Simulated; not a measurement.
The calculation used an electronic-structure code, DFT PBE, scalar-relativistic, plane waves, PAW. All cells share a 420 eV cutoff and Γ-centred k meshes spaced at most about 0.3 Å⁻¹ (about 0.25 or finer for metals, 2π included). No spin polarisation.

Temperature and zero-point effects are left out.

Task: Order these relaxed structures of Mg2ZnTe3 by energy, lowest first, with the energy over the lowest of them.
A. Space group P6_3mc (No. 186), hexagonal, a = 4.516 Å, c = 22.307 Å. Mg on its first site is surrounded by 4 Te at 2.79–2.83 Å; Mg on its second site is surrounded by 4 Te at 2.79–2.82 Å; Zn is surrounded by 4 Te at 2.68–2.74 Å; Te on its first site is surrounded by 1 Zn at 2.68 Å and 3 Mg at 2.79 Å; 2 more sites not described.
B. Space group P-3m1 (No. 164), trigonal, a = 4.202 Å, c = 20.321 Å. Mg on a site of symmetry -3m has 6 Te at 2.98 Å and 2 Mg at 3.46 Å; around Mg on a site of symmetry 3m lie 6 Te at 2.98–2.99 Å, 1 Zn at 3.35 Å and 1 Mg at 3.46 Å; around Zn lie 6 Te at 2.91 Å and 2 Mg at 3.35 Å; Te on its first site has 6 Mg at 2.98 Å; 3 more sites not described.
C. Space group P6_3/mmc (No. 194), hexagonal, a = 7.753 Å, c = 6.993 Å. Mg is surrounded by 3 Te at 2.87 Å; around Zn lie 6 Te at 2.83 Å and 2 Zn at 3.50 Å; Te has 2 Zn at 2.83 Å and 2 Mg at 2.87 Å.
D. Space group P-3m1 (No. 164), trigonal, a = 4.174 Å, c = 10.289 Å. Mg has 6 Te at 2.97–2.99 Å; around Zn lie 6 Te at 2.91 Å; Te on a site of symmetry -3m has 6 Mg at 2.97 Å; around Te on a site of symmetry 3m lie 3 Zn at 2.91 Å and 3 Mg at 2.99 Å.

Result: A (0 meV/atom), B (135 meV/atom), D (153 meV/atom), C (647 meV/atom). Counting Te atoms around Mg and Zn (those within 1.25 times the shortest such distance or 1.15 times the sum of covalent radii, 1.27 where that leaves under three): A has Mg 4, Zn 4; B has Mg 6, Zn 6; D has Mg 6, Zn 6; C has Mg 3, Zn 6. All come from invented guesses.

For metals, differences of a few meV/atom aren't resolved. Spin–orbit coupling, which can matter for Te, is left out. Cells relaxed within their symmetry can be saddle points. Some types were kept out of the candidates beforehand, so the set may lack a known form.
